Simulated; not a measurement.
The calculation used DFT PBE, scalar-relativistic, plane waves, PAW. All cells share a 420 eV cutoff and Γ-centred k meshes spaced at most about 0.3 Å⁻¹ (about 0.25 or finer for metals, 2π included). No spin polarisation.

Temperature and zero-point effects are left out.

Question: Which of these relaxed structures of ScMo is the lowest in energy?
A.

```
CELL_PARAMETERS angstrom
3.31670 0.00000 0.00000
0.00000 3.31670 0.00000
0.00000 0.00000 3.31670
ATOMIC_POSITIONS crystal
Sc 0.00000 0.00000 0.00000
Mo 0.50000 0.50000 0.50000
```

B.

```
CELL_PARAMETERS angstrom
9.30095 0.00000 0.00000
0.00000 3.30122 0.00000
0.00000 0.00000 5.20402
ATOMIC_POSITIONS crystal
Sc 0.20730 0.25000 0.12202
Sc 0.79270 0.75000 0.87798
Sc 0.29270 0.75000 0.62202
Sc 0.70730 0.25000 0.37798
Mo 0.03272 0.25000 0.66396
Mo 0.96728 0.75000 0.33604
Mo 0.46728 0.75000 0.16396
Mo 0.53272 0.25000 0.83604
```

Answer: B. The other, A, lies 154 meV/atom higher. Forms: B Pnma; A caesium chloride type, Pm-3m. Counting all near atoms (those within 1.25 times the shortest distance at each site; a plus sign parts nearer from farther groups): B has Sc 13, Mo 2+5; A has Sc 8+6, Mo 8+6. Both come from invented guesses. Even the lowest of the cells shown lies +0.24 eV/atom against the elements.

Cells relaxed within their symmetry can be saddle points. Some structure types and database cells were kept out of the candidates from the start, so a known form may be missing.
